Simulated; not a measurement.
The calculation used an electronic-structure code, DFT PBE, scalar-relativistic, plane waves, PAW, and for the lanthanide a 4f-in-core norm-conserving potential. Settings of the last relaxation (5-atom cell): 690 eV, 10×8×8 k points, Gaussian smearing of 0.10 eV, no spin polarisation.

Energies over the elements count from the elements' standard structures at the same level, with no fitted energy shifts.

Question: Give a relaxed trial structure of an orthorhombic metal with formula TmB4, with a formation energy near −0.26 eV/atom and about 11 Å³ per atom, in a cell of 5 atoms.

Answer: TmB4, space group Pmmm (No. 47). Around Tm lie 8 B at 2.65 Å and 8 B at 2.91 Å; around B on a site of symmetry mm2 lie 1 B at 1.58 Å, 2 B at 1.67 Å and 4 Tm at 2.65 Å; B on a site of symmetry m2m is surrounded by 2 B at 1.67 Å, 1 B at 1.79 Å, 1 B at 1.91 Å and 4 Tm at 2.91 Å.

```yaml
crystal:
  lattice:
    - [3.44235, 0.00000, 0.00000]
    - [0.00000, 3.70086, 0.00000]
    - [0.00000, 0.00000, 4.33005]
  atoms:
    - { symbol: Tm, position: [0.00000, 0.00000, 0.50000] }
    - { symbol: B, position: [0.50000, 0.50000, 0.68226] }
    - { symbol: B, position: [0.50000, 0.50000, 0.31774] }
    - { symbol: B, position: [0.50000, 0.75809, 0.00000] }
    - { symbol: B, position: [0.50000, 0.24191, 0.00000] }
```

| Item | Value |
| --- | --- |
| Volume per atom | 11.03 Å³ |
| Density | 6.39 g/cm³ |
| Energy over the elements | −0.26 eV/atom |
| Gap on the 10×8×8 mesh of the 5-atom cell | 0 eV (a metal) |

The structure comes from a generated guess, relaxed at this level; another structure or a mixture of phases may lie lower. The answer needn't be unique; the calculation gave this one.

A later test with randomly moved atoms came back to the same energy, though modes that don't fit the test's cell weren't probed.

The lanthanide is trivalent by construction, without f bands, f moments or other valences. The reference runs of the other elements, and any phases without the lanthanide, used 420 eV, which shifts energies against them by under 10 meV/atom. The lanthanide's reference is the lowest of its hcp, dhcp and fcc cells.

Run times: 3 of the runs behind this (inputs of 5 to 10 atoms; 1 unconverged or failed) lasted 54 s to 2.2 min of wall time each, on one thread of Intel Xeon Platinum 8375C (Ice Lake). Launch command: `dft run input.yaml --threads 1 --pin off --max-ram 2816MiB --backend cpu --events-out ev --progress --plain --runs-dir out`. The hosts were shared, and the program was a development build.
